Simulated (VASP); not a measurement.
# TaN (a cell with a defect) in VASP: relaxation of cell and atoms with PBE

Aim: the relaxation of cell and atoms of TaN (a cell with a defect) with PBE.

Program: VASP 6.6.1. These are calculated values, not measurements. Logs are shortened: lines on timing, memory, paths and dates and some standing lists are left out, and cuts for length are marked.

## (1) The crystal as given

The cell holds a defect, 6 atoms: a = 4.400 Å, b = 4.400 Å, c = 4.400 Å, α = 90.00°, β = 90.00°, γ = 90.00°.

The cell was built by a generator and needn't be a form met in nature.

## (2) Relaxation of cell and atoms, PBE

The input, INCAR:

```
SYSTEM = TaN
PREC = Accurate ; ENCUT = 600
EDIFF = 1E-6 ; ISMEAR = 1
SIGMA = 0.2 ; LREAL = .FALSE.
LASPH = .TRUE. ; NELM = 80
ALGO = Fast ; ISIF = 3
LWAVE = .FALSE. ; LCHARG = .FALSE.
GGA = PE ; IBRION = 2
NSW = 40 ; EDIFFG = -0.01
KPAR = 4
```

The input, KPOINTS:

```
Automatic mesh
0
G
  10 10 10
  0 0 0
```

The input, POSCAR:

```
TaN
1.0
    4.4000000000      0.0000000000      0.0000000000
    0.0000000000      4.4000000000      0.0000000000
    0.0000000000      0.0000000000      4.4000000000
Ta N
3 3
Direct
    0.0000000000      0.5000000000      0.5000000000
    0.5000000000      0.0000000000      0.5000000000
    0.5000000000      0.5000000000      0.0000000000
    0.5000000000      0.0000000000      0.0000000000
    0.0000000000      0.5000000000      0.0000000000
    0.0000000000      0.0000000000      0.5000000000
```

Potentials or basis: VASP PAW PBE potentials, release 64 (Ta_pv, N).

Command:

```
$ cat potpaw_PBE.64/Ta_pv/POTCAR potpaw_PBE.64/N/POTCAR > POTCAR
$ mpirun -np 4 vasp_std > vasp.out
```

OUTCAR:

```text
SYSTEM = TaN
   PREC = Accurate
   ENCUT = 600
   EDIFF = 1E-6
   ISMEAR = 1
   LREAL = .FALSE.
   LASPH = .TRUE.
   NELM = 80
   ISIF = 3
   GGA = PE
   IBRION = 2
   NSW = 40
   EDIFFG = -0.01

 ion  position               nearest neighbor table
   1  0.000  0.500  0.500-   5 2.20   6 2.20   5 2.20   6 2.20   3 3.11   2 3.11   2 3.11   3 3.11
                             2 3.11   3 3.11   3 3.11   2 3.11
   2  0.500  0.000  0.500-   4 2.20   6 2.20   4 2.20   6 2.20   3 3.11   1 3.11   1 3.11   3 3.11
                             3 3.11   1 3.11   3 3.11   1 3.11
   3  0.500  0.500  0.000-   4 2.20   5 2.20   4 2.20   5 2.20   1 3.11   2 3.11   2 3.11   1 3.11
                             2 3.11   1 3.11   2 3.11   1 3.11
   4  0.500  0.000  0.000-   2 2.20   3 2.20   2 2.20   3 2.20
   5  0.000  0.500  0.000-   1 2.20   3 2.20   1 2.20   3 2.20
   6  0.000  0.000  0.500-   1 2.20   2 2.20   1 2.20   2 2.20

  LATTYP: Found a simple cubic cell.
 ALAT       =     4.4000000000

  Lattice vectors:

 A1 = (   4.4000000000,   0.0000000000,   0.0000000000)
 A2 = (   0.0000000000,   4.4000000000,   0.0000000000)
 A3 = (   0.0000000000,   0.0000000000,   4.4000000000)

Analysis of symmetry for initial positions (statically):
=====================================================================
 Subroutine PRICEL returns:
 Original cell was already a primitive cell.

 Routine SETGRP: Setting up the symmetry group for a
 simple cubic supercell.

 Subroutine GETGRP returns: Found 48 space group operations
 (whereof 48 operations were pure point group operations)
 out of a pool of 48 trial point group operations.

The static configuration has the point symmetry O_h .

Analysis of symmetry for dynamics (positions and initial velocities):
=====================================================================
 Subroutine PRICEL returns:
 Original cell was already a primitive cell.

 Routine SETGRP: Setting up the symmetry group for a
 simple cubic supercell.

 Subroutine GETGRP returns: Found 48 space group operations
 (whereof 48 operations were pure point group operations)
 out of a pool of 48 trial point group operations.

The dynamic configuration has the point symmetry O_h .

 Subroutine INISYM returns: Found 48 space group operations
 (whereof 48 operations are pure point group operations),
 and found     1 'primitive' translations

----------------------------------------------------------------------------------------

                                     Primitive cell

  volume of cell :      85.1840

  direct lattice vectors                    reciprocal lattice vectors
     4.400000000  0.000000000  0.000000000     0.227272727  0.000000000  0.000000000
     0.000000000  4.400000000  0.000000000     0.000000000  0.227272727  0.000000000
     0.000000000  0.000000000  4.400000000     0.000000000  0.000000000  0.227272727

  length of vectors
     4.400000000  4.400000000  4.400000000     0.227272727  0.227272727  0.227272727

  position of ions in fractional coordinates (direct lattice)
     0.000000000  0.500000000  0.500000000
     0.500000000  0.000000000  0.500000000
     0.500000000  0.500000000  0.000000000
     0.500000000  0.000000000  0.000000000
     0.000000000  0.500000000  0.000000000
     0.000000000  0.000000000  0.500000000

  ion indices of the primitive-cell ions
   primitive index   ion index
                 1           1
                 2           2
                 3           3
                 4           4
                 5           5
                 6           6

----------------------------------------------------------------------------------------

 KPOINTS: Automatic mesh

Automatic generation of k-mesh.
 Grid dimensions read from file:
 generate k-points for:   10   10   10

 Generating k-lattice:

  Cartesian coordinates                     Fractional coordinates (reciprocal lattice)
     0.022727273  0.000000000  0.000000000     0.100000000  0.000000000  0.000000000
     0.000000000  0.022727273  0.000000000     0.000000000  0.100000000  0.000000000
     0.000000000  0.000000000  0.022727273     0.000000000  0.000000000  0.100000000

  Length of vectors
     0.022727273  0.022727273  0.022727273

  Shift w.r.t. Gamma in fractional coordinates (k-lattice)
     0.000000000  0.000000000  0.000000000

 Subroutine IBZKPT returns following result:
 ===========================================

 Found     56 irreducible k-points:

 Following reciprocal coordinates:
            Coordinates               Weight
  0.000000  0.000000  0.000000      1.000000
  0.100000  0.000000  0.000000      6.000000
  0.200000  0.000000  0.000000      6.000000
  0.300000  0.000000  0.000000      6.000000
  0.400000  0.000000  0.000000      6.000000
  0.500000  0.000000  0.000000      3.000000
[... 16 lines left out ...]
  0.200000  0.100000  0.100000     24.000000
  0.300000  0.100000  0.100000     24.000000
 [... further k-points ...]
   k-points           NKPTS =     56   k-points in BZ     NKDIM =     56   number of bands    NBANDS=     28
   number of dos      NEDOS =    301   number of ions     NIONS =      6
   total plane-waves  NPLWV =  46656
   dimension x,y,z NGX =    36 NGY =   36 NGZ =   36
   dimension x,y,z NGXF=    72 NGYF=   72 NGZF=   72
   ions per type =               3   3
   NGX,Y,Z   is equivalent  to a cutoff of  13.60, 13.60, 13.60 a.u.
   NGXF,Y,Z  is equivalent  to a cutoff of  27.20, 27.20, 27.20 a.u.
 SYSTEM =  TaN
   PREC   = accura    normal or accurate (medium, high low for compatibility)
   ISTART =      0    job   : 0-new  1-cont  2-samecut
   ICHARG =      2    charge: 1-file 2-atom 10-const
   ISPIN  =      1    spin polarized calculation?
   LNONCOLLINEAR =      F non collinear calculations
   LSORBIT =      F    spin-orbit coupling
   LASPH  =      T    aspherical Exc in radial PAW
   ENCUT  =  600.0 eV  44.10 Ry    6.64 a.u.   8.79  8.79  8.79*2*pi/ulx,y,z
   NELM   =     80;   NELMIN=  2; NELMDL= -5     # of ELM steps
   EDIFF  = 0.1E-05   stopping-criterion for ELM
   LREAL  =      F    real-space projection
   EDIFFG = -.1E-01   stopping-criterion for IOM
   NSW    =     40    number of steps for IOM
   IBRION =      2    ionic relax: 0-MD 1-quasi-New 2-CG
   NFREE  =      1    steps in history (QN), initial steepest desc. (CG)
   ISIF   =      3    stress and relaxation
   ISYM   =      2    0-nonsym 1-usesym 2-fastsym
   POTIM  = 0.5000    time-step for ionic-motion
   TEBEG  =    0.0;   TEEND  =   0.0 temperature during run
   PSTRESS=    0.0 pullay stress
   NELECT =      48.0000    total number of electrons
   NUPDOWN=      -1.0000    fix difference up-down
   EMIN   =  10.00;   EMAX   =-10.00  energy-range for DOS
   EFERMI =   0.00;   METHOD = LEGACY
   ISMEAR =     1;   SIGMA  =   0.20  broadening in eV -4-tet -1-fermi 0-gaus
   EFERMI_NEDOS =   21; number of points for ismear=-14 and -15
   IALGO  =     68    algorithm
   IMIX   =      4    mixing-type and parameters
     AMIX     =   0.40;   BMIX     =  1.00
     AMIX_MAG =   1.60;   BMIX_MAG =  1.00
  volume/ion in A,a.u.               =      14.20        95.81
  Fermi-wavevector in a.u.,A,eV,Ry     =   1.352184  2.555258 24.876926  1.828402
  Thomas-Fermi vector in A             =   2.479544
   LORBIT       =      0    0 simple, 1 ext, 2 COOP (PROOUT), +10 PAW based schemes
   GGA     = PE    functional components
   LHFCALC =     F    Hartree Fock is set to
   AEXX    =    0.0000 exact exchange contribution
   IVDW    =     0    specifies the selected vdW correction
   LEPSILON=     F    determine dielectric tensor
   LRPA    =     F    only Hartree local field effects (RPA)
 conjugate gradient relaxation of ions
 non-spin polarized calculation
 RMM-DIIS sequential band-by-band and
 Methfessel and Paxton  Order N= 1 SIGMA  =   0.20
  energy-cutoff  :      600.00
  volume of cell :       85.18
 maximum number of plane-waves:      2897
 NGX is ok and might be reduce to    36
   NGX = 17   NGY = 17   NGZ = 17

--------------------------------------- Ionic step        1  -------------------------------------------

 number of electron      48.0000012 magnetization

 Free energy of the ion-electron system (eV)
  ---------------------------------------------------
  ext. energy  EPLUGINS =         0.00000000
  ---------------------------------------------------
  free energy    TOTEN  =       -64.08310913 eV

  energy without entropy =      -64.08166339  energy(sigma->0) =      -64.08262721

------------------------ aborting loop because EDIFF is reached ----------------------------------------

  FORCE on cell =-STRESS in cart. coord.  units (eV):
  Direction    XX          YY          ZZ          XY          YZ          ZX
  --------------------------------------------------------------------------------------
  -------------------------------------------------------------------------------------
  Total      -12.1756551    -12.1756551    -12.1756551      0.0000000     -0.0000000     -0.0000000
  in kB     -229.0049613   -229.0049613   -229.0049613      0.0000000     -0.0000000     -0.0000000
  external PRESSURE =    -229.0049613 kB  Pullay stress =       0.0000000 kB
[... 225 lines left out ...]
  energy  without entropy=      -64.7340815940  energy(sigma->0) =      -64.73546225

--------------------------------------- Ionic step        7  -------------------------------------------

 number of electron      47.9999997 magnetization

 Free energy of the ion-electron system (eV)
  ---------------------------------------------------
  ext. energy  EPLUGINS =         0.00000000
  ---------------------------------------------------
  free energy    TOTEN  =       -64.73620120 eV

  energy without entropy =      -64.73410706  energy(sigma->0) =      -64.73550315

 E-fermi :   5.1452     XC(G=0): -12.2156

 val. band max:        5.1442173666   @ k =   0.5000   0.5000   0.3000
 cond. band min:       5.1722623133   @ k =   0.5000   0.4000   0.1000
 fundamental gap:      0.0280449468
 Fermi energy:         5.1451600773

 k-point     1 :       0.0000    0.0000    0.0000
  band No.  band energies     occupation
      1     -29.4344      2.00000
      2     -29.4344      2.00000
      3     -29.4344      2.00000
      4     -29.0745      2.00000
      5     -29.0745      2.00000
      6     -29.0745      2.00000
[... 733 lines left out ...]
     27       7.1908     -0.00000
     28       8.2643     -0.00000

 [... further k-points ...]

------------------------ aborting loop because EDIFF is reached ----------------------------------------

  FORCE on cell =-STRESS in cart. coord.  units (eV):
  Direction    XX          YY          ZZ          XY          YZ          ZX
  --------------------------------------------------------------------------------------
  -------------------------------------------------------------------------------------
  Total        0.0001481      0.0001481      0.0001481      0.0000000      0.0000000     -0.0000000
  in kB        0.0030868      0.0030868      0.0030868      0.0000000      0.0000000     -0.0000000
  external PRESSURE =       0.0030868 kB  Pullay stress =       0.0000000 kB
[... 21 lines left out ...]
  FREE ENERGIE OF THE ION-ELECTRON SYSTEM (eV)
  ---------------------------------------------------
  free  energy   TOTEN  =       -64.7362012039 eV

  energy  without entropy=      -64.7341070564  energy(sigma->0) =      -64.73550315

 reached required accuracy - stopping structural energy minimisation
```

It took 3.5 min on 4 MPI ranks of Intel Xeon Platinum 8259CL at 2.50GHz (Skylake/Cascade Lake), shared host; peak memory 0.31 GiB.

Results:

| Item | Value |
| --- | --- |
| Free energy | -64.7362 eV |
| Relaxed volume | 12.81 Å³/atom |
| Relaxed cell | a = 4.252 Å, b = 4.252 Å, c = 4.252 Å, α = 90.00°, β = 90.00°, γ = 90.00° |
| Space group after relaxing (to 0.05 Å) | Pm-3m (No. 221) |
| Energy gained by relaxing | 108.8 meV/atom |
| Ionic steps | 7 |
| Pressure after relaxing | 0.0 GPa |
| Band gap on the k mesh | none (metal or under the smearing width) |

Step by step:
```tsv
step	energy change (eV)	largest force (eV/Å)	pressure (GPa)	volume (Å³)
1	0.0000	0.0000	-22.90	85.18
2	2.6400	0.0000	88.14	62.54
3	-0.6497	0.0000	-1.96	77.40
4	-0.6529	0.0000	-0.45	76.98
5	-0.6531	0.0000	0.13	76.82
6	-0.6530	0.0000	-0.22	76.91
7	-0.6531	0.0000	0.00	76.85
```

Final structure:
```yaml
crystal:
  lattice:
    - [4.25151, 0.00000, 0.00000]
    - [0.00000, 4.25151, 0.00000]
    - [0.00000, 0.00000, 4.25151]
  atoms:
    - { symbol: Ta, position: [0.00000, 0.50000, 0.50000] }
    - { symbol: Ta, position: [0.50000, 0.00000, 0.50000] }
    - { symbol: Ta, position: [0.50000, 0.50000, 0.00000] }
    - { symbol: N, position: [0.50000, 0.00000, 0.00000] }
    - { symbol: N, position: [0.00000, 0.50000, 0.00000] }
    - { symbol: N, position: [0.00000, 0.00000, 0.50000] }
```
